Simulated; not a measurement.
**YbO: relaxation of cell and atoms**

Level of theory: DFT, PBE, PAW with the program's default frozen-core files, scalar-relativistic.

Command: `dft run input.yaml --threads 1 --pin off --max-ram 2048MiB --backend cpu --events-out ev --progress --plain --runs-dir out` The run took 17 s on 1 thread of Intel(R) Xeon(R) 6975P-C (Granite Rapids) (shared host), peak memory 0.43 GiB.

```yaml
crystal:
  lattice:
    - [0.0, 2.3184316731, 2.3184316731]
    - [2.3184316731, 0.0, 2.3184316731]
    - [2.3184316731, 2.3184316731, 0.0]
  atoms:
    - { symbol: Yb, position: [0.0, 0.0, 0.0] }
    - { symbol: O, position: [0.5, 0.5, 0.5] }
kpoints:
  mp_grid: { grid: [15, 15, 15] }
scf:
  occupations: { method: fermi_dirac, width: 0.05 }
hamiltonian:
  xc: pbe
  pseudopotentials: { kind: paw }
output:
  forces: true
  stress: true
  write_density: true
  write_potential: true
  elf: true
  volumetric_format: npy
relax:
  f_tol: 0.005
  max_steps: 80
  cell: {}
```

Semilocal functionals without a Hubbard term describe localised f shells poorly; where the shell is localised, the real material differs.

No spin–orbit coupling, which matters for the heavy atoms here.

The cell is built from the rocksalt type as a first guess.

The cutoff is 420 eV; energies and pressures of the walk include the program's estimate of the Pulay term.

Each frame lists the cell vectors (Å), then Cartesian positions (Å); symmetry keeps all forces zero. Free energies count from the first step, -14365.5059 eV.

The walk took 8 evaluations in all; steps that aren't listed are left out.

Step 1: E = 0.0 meV, P = 17.19 GPa

```
cell 0.0000 2.3184 2.3184 2.3184 0.0000 2.3184 2.3184 2.3184 0.0000
Yb    0.0000    0.0000    0.0000
O     2.3184    2.3184    2.3184
```

Step 2:

```
cell 0.0000 2.4140 2.4140 2.4140 0.0000 2.4140 2.4140 2.4140 0.0000
Yb    0.0000    0.0000    0.0000
O     2.4140    2.4140    2.4140
```

Step 3: E = -129.2 meV, P = -0.26 GPa

```
cell 0.0000 2.4053 2.4053 2.4053 0.0000 2.4053 2.4053 2.4053 0.0000
Yb    0.0000    0.0000    0.0000
O     2.4053    2.4053    2.4053
```

Step 4: E = -129.4 meV, P = -0.01 GPa

```
cell 0.0000 2.4036 2.4036 2.4036 0.0000 2.4036 2.4036 2.4036 0.0000
Yb    0.0000    0.0000    0.0000
O     2.4036    2.4036    2.4036
```

Step 5: E = -144.8 meV, P = 0.82 GPa (the cell of the step before, solved again on a basis chosen afresh, hence the jump)

**Question.** Give the energy, pressure of step 2.

**Answer.** E = -126.5 meV, P = -1.59 GPa
```
Yb    0.0000    0.0000    0.0000
O     2.4140    2.4140    2.4140
```

**Question.** How does the relaxation end?

**Answer.** It converges, with a = 4.819 Å, b = 4.819 Å, c = 4.819 Å, α = 90.00°, β = 90.00°, γ = 90.00° (conventional cell, space group Fm-3m). The last solve (on a basis chosen afresh for the final cell, so its energy is not quite comparable) gives E = -145.3 meV, P = 0.01 GPa:
```
cell 0.0000 2.4093 2.4093 2.4093 0.0000 2.4093 2.4093 2.4093 0.0000
Yb    0.0000    0.0000    0.0000
O     2.4093    2.4093    2.4093
```
